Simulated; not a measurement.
The calculation used an electronic-structure code, DFT PBE, scalar-relativistic, plane waves, PAW. Settings: cutoff 420 eV, Γ-centred meshes spaced at most about 0.3 Å⁻¹, and about 0.25 Å⁻¹ or finer for metals (2π included), Gaussian smearing. No spin polarisation.

Each guess is relaxed in cell and atoms at zero pressure, on a coarse mesh first where it starts far from rest and then on a converged one. The steps can't lower the symmetry of the start, but it can rise. Energies are static (0 K, no zero-point motion).

Two unrelaxed guesses for Ca2Ge3N:

A.

```yaml
crystal:
  lattice:
    - [2.74724, 1.58612, 4.49908]
    - [-2.74724, 1.58612, 4.49908]
    - [0.00000, -3.17224, 4.49908]
  atoms:
    - { symbol: Ca, position: [0.12401, 0.12401, 0.12401] }
    - { symbol: Ca, position: [0.87599, 0.87599, 0.87599] }
    - { symbol: Ge, position: [0.50000, 0.00000, 0.50000] }
    - { symbol: Ge, position: [0.00000, 0.50000, 0.50000] }
    - { symbol: Ge, position: [0.50000, 0.50000, 0.00000] }
    - { symbol: N, position: [0.50000, 0.50000, 0.50000] }
```

B.

```yaml
crystal:
  lattice:
    - [4.95997, 0.00000, 0.00000]
    - [0.00000, 4.95997, 0.00000]
    - [0.00000, 0.00000, 5.37341]
  atoms:
    - { symbol: Ca, position: [0.00000, 0.50000, 0.50000] }
    - { symbol: Ca, position: [0.50000, 0.00000, 0.50000] }
    - { symbol: Ge, position: [0.50000, 0.50000, 0.00000] }
    - { symbol: Ge, position: [0.00000, 0.50000, 0.00000] }
    - { symbol: Ge, position: [0.50000, 0.00000, 0.00000] }
    - { symbol: N, position: [0.50000, 0.50000, 0.50000] }
```

Question: Do they relax into the same structure? If not, which is lower?

Answer: No. A ends lower, by 139 meV/atom. A: R-3m at 19.6 Å³/atom → R-3m at 19.1 Å³/atom; B: P4/mmm at 22.0 Å³/atom → P4/mmm at 24.8 Å³/atom. Counting Ge or N atoms around Ca (for each partner element, those within 1.25 times its shortest distance or 1.15 times the sum of covalent radii, where it is the nearest in units of that sum or under 1.3), the end of A has Ca 9 and the end of B has Ca 4. The end of B holds Ge–Ge nets (shortest 2.48 Å); in the end of A the shortest Ge–Ge distance is 2.80 Å, near bonding range too. End of A. Conventional cell: a = 5.593 Å, c = 12.720 Å. Ca is surrounded by 9 Ge at 3.09–3.23 Å, 4 Ca at 3.22–3.39 Å and 3 N at 3.27 Å; around Ge lie 2 N at 2.66 Å, 4 Ge at 2.80 Å and 6 Ca at 3.09–3.23 Å; N is surrounded by 6 Ge at 2.66 Å and 6 Ca at 3.27 Å. End of B. Conventional cell: a = 4.966 Å, c = 6.032 Å. Ca is surrounded by 2 N at 2.48 Å and 2 Ge at 3.02 Å; Ge on a site of symmetry 4/mmm has 4 Ge at 2.48 Å and 2 N at 3.02 Å; N is surrounded by 4 Ca at 2.48 Å and 2 Ge at 3.02 Å; 1 more site not described.

Ends held by symmetry can be saddle points. Neither end is the lowest form computed: that has space group P-3m1 (No. 164) and lies 0.46 eV/atom below the better end. Even the lowest of the cells shown lies +0.11 eV/atom against the elements. A magnetic state wasn't ruled out in cells without spin, among them R-3m, P4/mmm. Some structure types and database cells were kept out of the candidates from the start, so a known form may be missing.
